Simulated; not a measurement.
# SrCrO$_{3}$: a stuck magnetic SCF

The cell (5 atoms) is SrCrO$_{3}$ as an unrelaxed test cell, picked because its SCF is hard.

```
Sr Cr O
1.0
     3.72450    0.00000    0.00000
     0.00000    3.72450    0.00000
     0.00000    0.00000    3.72450
Sr Cr O
1 1 3
Direct
  0.00000 0.00000 0.00000
  0.50000 0.50000 0.50000
  0.50000 0.50000 0.00000
  0.50000 0.00000 0.50000
  0.00000 0.50000 0.50000
```

Numbers behind element symbols give the atom's place in this list.

The calculation used DFT, PBE+U, PAW (an earlier, harder data set), plane waves, scalar-relativistic.

```yaml
hubbard_term_dudarev_form: U − J = 3.5 eV on Cr d
plane_wave_cutoff: 930 eV
k_point_mesh: 6×6×6 (Γ-centred)
occupations: Gaussian smearing, 0.1 eV
valence_electrons: 42
```

Moments by site are taken inside atomic spheres; the rest lies between them.

A static U favours moments and orbital order; the result depends on U and need not be the measured state. With one magnetic atom in the cell its copies can only be parallel; orders in a larger cell may lie lower.

Start: occupation matrices typed (Cr2 up diagonal 0.35 0.9 0.3 0.35 0.9, Cr2 down diagonal 0.25 0.1 0.1 0.25 0.1), standard search for lower states [spin density started apart from these, at Cr2 2.00 μB].

```json
{"iteration": "1", "Harris–Foulkes energy + 8627 (eV)": "0.1280", "largest residual (eV)": "7.90e+00", "M (μB)": "2.00", "absolute moment (μB)": "2.17"}
{"iteration": "2", "Harris–Foulkes energy + 8627 (eV)": "0.7280", "largest residual (eV)": "4.00e+00", "M (μB)": "2.00", "absolute moment (μB)": "2.20"}
{"iteration": "3", "Harris–Foulkes energy + 8627 (eV)": "1.1200", "largest residual (eV)": "1.30e+00", "M (μB)": "2.00", "absolute moment (μB)": "2.32"}
{"iteration": "5", "Harris–Foulkes energy + 8627 (eV)": "1.2940", "largest residual (eV)": "7.90e-02", "M (μB)": "2.00", "absolute moment (μB)": "2.32"}
{"iteration": "15", "Harris–Foulkes energy + 8627 (eV)": "1.2310", "largest residual (eV)": "4.00e-04", "M (μB)": "2.00", "absolute moment (μB)": "2.37"}
{"iteration": "25", "Harris–Foulkes energy + 8627 (eV)": "1.2240", "largest residual (eV)": "3.20e-03", "M (μB)": "2.00", "absolute moment (μB)": "2.38"}
{"iteration": "35", "Harris–Foulkes energy + 8627 (eV)": "1.2320", "largest residual (eV)": "3.20e-04", "M (μB)": "2.00", "absolute moment (μB)": "2.37"}
{"iteration": "45", "Harris–Foulkes energy + 8627 (eV)": "1.2200", "largest residual (eV)": "5.00e-03", "M (μB)": "2.00", "absolute moment (μB)": "2.39"}
{"iteration": "55", "Harris–Foulkes energy + 8627 (eV)": "1.2300", "largest residual (eV)": "5.00e-04", "M (μB)": "2.00", "absolute moment (μB)": "2.38"}
{"iteration": "65", "Harris–Foulkes energy + 8627 (eV)": "1.2320", "largest residual (eV)": "4.00e-04", "M (μB)": "2.00", "absolute moment (μB)": "2.37"}
{"iteration": "75", "Harris–Foulkes energy + 8627 (eV)": "1.2300", "largest residual (eV)": "5.00e-04", "M (μB)": "2.00", "absolute moment (μB)": "2.38"}
{"iteration": "85", "Harris–Foulkes energy + 8627 (eV)": "1.2290", "largest residual (eV)": "6.30e-04", "M (μB)": "2.00", "absolute moment (μB)": "2.38"}
{"iteration": "95", "Harris–Foulkes energy + 8627 (eV)": "1.2330", "largest residual (eV)": "1.30e-03", "M (μB)": "2.00", "absolute moment (μB)": "2.37"}
{"iteration": "100", "Harris–Foulkes energy + 8627 (eV)": "1.2300", "largest residual (eV)": "4.00e-04", "M (μB)": "2.00", "absolute moment (μB)": "2.37"}
```

The run ends with: did not converge after 100 iterations: dr2 = 4.13e-4 (threshold 1.00e-7), under the density mixer `msr1`, which `scf.mixing.algorithm: auto` chose by the deck's other keys (type `scf.mixing.algorithm: msr1` to keep it) [...]

Question: Why is there no result, and which other start gives one?

Answer: The residual stops falling and stays near 6e-04 eV over the last third of the run. (The history holds every tenth iteration, so a short cycle wouldn't show.) Other starts of the same cell converge: standard search for lower states [Cr2 2.00 μB] in 41 iterations (spin-polarised, the lowest found).

Cost: of two timed runs behind this (inputs of 5 atoms; 1 unconverged or failed), the shorter lasted 54 s of wall time and the longer 57 s, on 2 threads (processor not recorded). The program was a development build.
